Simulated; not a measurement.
Method: DFT PBE, scalar-relativistic, plane waves, PAW. All cells share a 420 eV cutoff and Γ-centred k meshes spaced at most about 0.3 Å⁻¹ (about 0.25 or finer for metals, 2π included). No spin polarisation.

These are static total energies at zero pressure.

Two relaxed structures of Ga2GeTeSe:

A.

Space group P4/mmm (No. 123). a = 5.263 Å, b = 5.263 Å, c = 5.278 Å, α = 90.00°, β = 90.00°, γ = 90.00°
| atom | site | symmetry | x | y | z |
| --- | --- | --- | --- | --- | --- |
| Ga | 2e | mmm. | 0.0000 | 0.5000 | 0.5000 |
| Ge | 1c | 4/mmm | 0.5000 | 0.5000 | 0.0000 |
| Te | 1a | 4/mmm | 0.0000 | 0.0000 | 0.0000 |
| Se | 1d | 4/mmm | 0.5000 | 0.5000 | 0.5000 |

B.

Space group Cmmm (No. 65). a = 5.357 Å, b = 10.756 Å, c = 5.578 Å, α = 90.00°, β = 90.00°, γ = 90.00°
```json
{"atom": "Ga", "site": "4i", "symmetry": "m2m", "x": "0.0000", "y": "0.7525", "z": "0.0000"}
{"atom": "Ge", "site": "2a", "symmetry": "mmm", "x": "0.0000", "y": "0.0000", "z": "0.0000"}
{"atom": "Te", "site": "2c", "symmetry": "mmm", "x": "0.5000", "y": "0.0000", "z": "0.5000"}
{"atom": "Se", "site": "2b", "symmetry": "mmm", "x": "0.5000", "y": "0.0000", "z": "0.0000"}
```

Problem. Which is lower in energy, and by how much?

Solution. A is lower, by 72 meV/atom. A has space group P4/mmm (No. 123), 29.2 Å³/atom and no gap on its mesh; B has space group Cmmm (No. 65), 32.1 Å³/atom and no gap. The shortest distance is 2.63 Å (Ga–Se) in A and 2.66 Å (Ga–Ge) in B. The denser one is the lower, and pressure would at first widen the difference. Even the lower one lies +0.28 eV/atom against the reference forms of the elements (uncorrected), so neither is stable at this level. In A, Ga has 2 Se at 2.63 Å, 4 Ga at 3.72 Å, 4 Ge at 3.73 Å and 4 Te at 3.73 Å; Ge has 2 Se at 2.64 Å, 4 Te at 3.72 Å and 8 Ga at 3.73 Å; Te has 4 Ge at 3.72 Å and 8 Ga at 3.73 Å (long against covalent radii, as for large ions); around Se lie 4 Ga at 2.63 Å and 2 Ge at 2.64 Å. In B, Ga has 1 Ge at 2.66 Å, 2 Ga at 2.68 Å and 1 Se at 2.72 Å; around Ge lie 2 Ga at 2.66 Å and 2 Se at 2.68 Å; Te is surrounded by 2 Se at 2.79 Å; Se has 2 Ge at 2.68 Å, 2 Ga at 2.72 Å and 2 Te at 2.79 Å. Both come from invented guesses. The lowest form computed isn't among them: it has space group P4mm (No. 99), 24.6 Å³/atom and lies 0.31 eV/atom below the best shown.

Spin–orbit coupling, which can matter for Te, is left out. Cells relaxed within their symmetry can be saddle points. Some structure types and database cells were kept out of the candidates from the start, so a known form may be missing.
